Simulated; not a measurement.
Relaxed sheet of Sc$_{2}$CO$_{2}$ (a trial structure of the M2XT2 fcc type), cell area A = 8.911 Å²:

```xyz
5
Lattice="3.2077 0.0000 0.0000 -1.6038 2.7779 0.0000 0.0000 0.0000 34.0000" Properties=species:S:1:pos:R:3 pbc="T T F"
Sc    0.0000    1.8520   18.6805
Sc    1.6038    0.9260   15.3195
C     0.0000    0.0000   17.0000
O     1.6038    0.9260   19.4403
O     0.0000    1.8520   14.5597
```

Method: DFT PBE+D3(BJ), scalar-relativistic, plane waves, PAW. Plane waves to 420 eV, a k mesh through Γ of 12×12×1 on the computed 5-atom cell and Gaussian smearing (0.10 eV); no spin polarisation. The sheet is isolated along c (Coulomb cut-off).

Under biaxial strain, atoms relaxed, stress positive in compression; ΔE is the free energy at this smearing, of which the stress is the derivative:

| strain (%) | σxx (N/m) | σyy (N/m) | ΔE (meV/cell) | thickness (Å) |
| --- | --- | --- | --- | --- |
| -2 | 5.072 | 5.072 | 54.41 | 4.997 |
| +2 | -4.326 | -4.326 | 50.01 | 4.753 |

Q: Which in-plane elastic constants follow from the stresses?

A: With εxx = εyy = ε the tension along x is (C11 + C12)ε. The central difference gives C11 + C12 = (5.072 − (-4.326))/0.04 = 234.9 N/m and C22 + C12 = 234.9 N/m. The layer modulus for a change of area, (C11 + C22 + 2C12)/4, is 117.5 N/m.

Q: Do the energies agree?

A: The second difference [ΔE(−ε) + ΔE(+ε)]/(A·ε²) = (54.41 + 50.01) meV/(8.911 Å² × 0.0004) × 16.02 N/m per eV/Å² = 469.3 N/m should equal C11 + C22 + 2C12 = 469.9 N/m; they differ by 0.1 %, so the two routes agree. The stress in compression and in tension differ in size because of the third-order constants.

Q: The unstrained thickness between the outer atoms is 4.881 Å. How does it respond?

A: d ln t/dε = (4.753 − 4.997)/(4.881 × 0.04) = -1.25: the sheet thins as it is stretched, as its bonds turn towards the plane.

The layer modulus of 117.5 N/m describes a sheet held together by strongly polar Sc-O and Sc-C bonds. It stiffens in compression and softens in tension, as expected when short-range repulsion rises faster than bonding attraction falls away. The thickness response of -1.25 reflects the buckled stacking, in which a wider cell lets the atomic planes move together and so limits bond stretching. With rigid bonds this geometry would thin considerably more, so bond stretching as well as rotation must accommodate the strain.

Electron counting suggests why this structure calls for caution. Two Sc(III) ions cannot fill the valence shells of both oxygens and a carbide carbon, which leaves carbon short of electrons and probably weakens its bonds to Sc. Sc₂CO₂ is in fact known to prefer a polar arrangement with inequivalent oxygen sites, whereas the sheet here is symmetric about its carbon plane. The modulus therefore belongs to this trial structure, and its positive value does not establish stability against a polar distortion or in-plane shear.

Wall-clock times with 5 atoms in the input, where recorded: PBE+D3(BJ) relaxation (5 runs), 40 to 50 s each; PBE+D3(BJ) cell relaxation, 56 s. They ran on one thread (processor not recorded). The times give a sense of scale, and aren't a controlled comparison. The program was a development build.
